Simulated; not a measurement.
The elements of this relaxed trial crystal are hidden behind letters.

```
lattice vectors (Å)
   3.3729    0.0000    0.0000
   0.0000    3.3729    0.0000
   0.0000    0.0000   29.3790
fractional positions
X 0.5000 0.0000 0.0412
X 0.0000 0.5000 0.9588
Z 0.5000 0.0000 0.7056
Z 0.0000 0.5000 0.6237
Z 0.5000 0.0000 0.5404
Z 0.5000 0.0000 0.8723
Z 0.0000 0.5000 0.1277
Z 0.0000 0.5000 0.7878
Z 0.5000 0.0000 0.2122
Z 0.0000 0.5000 0.2944
Z 0.5000 0.0000 0.3763
Z 0.0000 0.5000 0.4596
Q 0.5000 0.0000 0.9597
Q 0.0000 0.5000 0.0403
```

Method: DFT PBE, scalar-relativistic, plane waves, PAW. Plane waves to 420 eV, a 10×10×2 mesh through Γ for the 14-atom cell and 0.10 eV Gaussian smearing; no spin polarisation.

| Quantity | Value |
| --- | --- |
| Space group | P4/nmm (No. 129) |
| Conventional cell | a = 3.373 Å, c = 29.379 Å |
| Volume per atom | 23.87 Å³ |
| Density | 7.17 g/cm³ |
| Formation energy | −0.20 eV/atom |
| Gap on the 10×10×2 mesh of the 14-atom cell | 0 eV (a metal) |

Energies are uncorrected and count from the elements' standard states at the same level.

Question: X is a d-block element of period 5, Z is a p-block element of period 5 and Q is a p-block element of period 2. Which elements are they?

Answer: X = Cd, Z = Sn, Q = O, so the formula is CdSn5O. Density times volume gives a mean mass of 7.17 × 23.87/1.6605 = 103.1 u per atom, and this set has 103.1 u. Cd is surrounded by 5 O at 2.39 Å; Sn on its first site has 12 Sn at 3.37–3.39 Å; O is surrounded by 5 Cd at 2.39 Å and 1 Sn at 2.57 Å; 4 more sites not described. Other sets within the hints have nearly the same mass, so mass alone doesn't settle it; this one was computed.

Symmetry constrained the relaxation, so the result can be a saddle point. Another cell of the same search, in P4/nmm, lies 71 meV/atom lower, so this cell isn't the stable form at this level.

Timing: 3 of the runs behind this (PBE cell relaxation; inputs of 14 atoms) took 2.9 to 21 min of wall time each, on one thread of Intel Xeon at 2.5 GHz (Skylake/Cascade Lake). Launch command: `dft run input.yaml --threads 1 --pin off --max-ram 2560MiB --backend cpu --events-out ev --progress --plain --runs-dir out`. The hosts were shared with other jobs. The program was a development build.
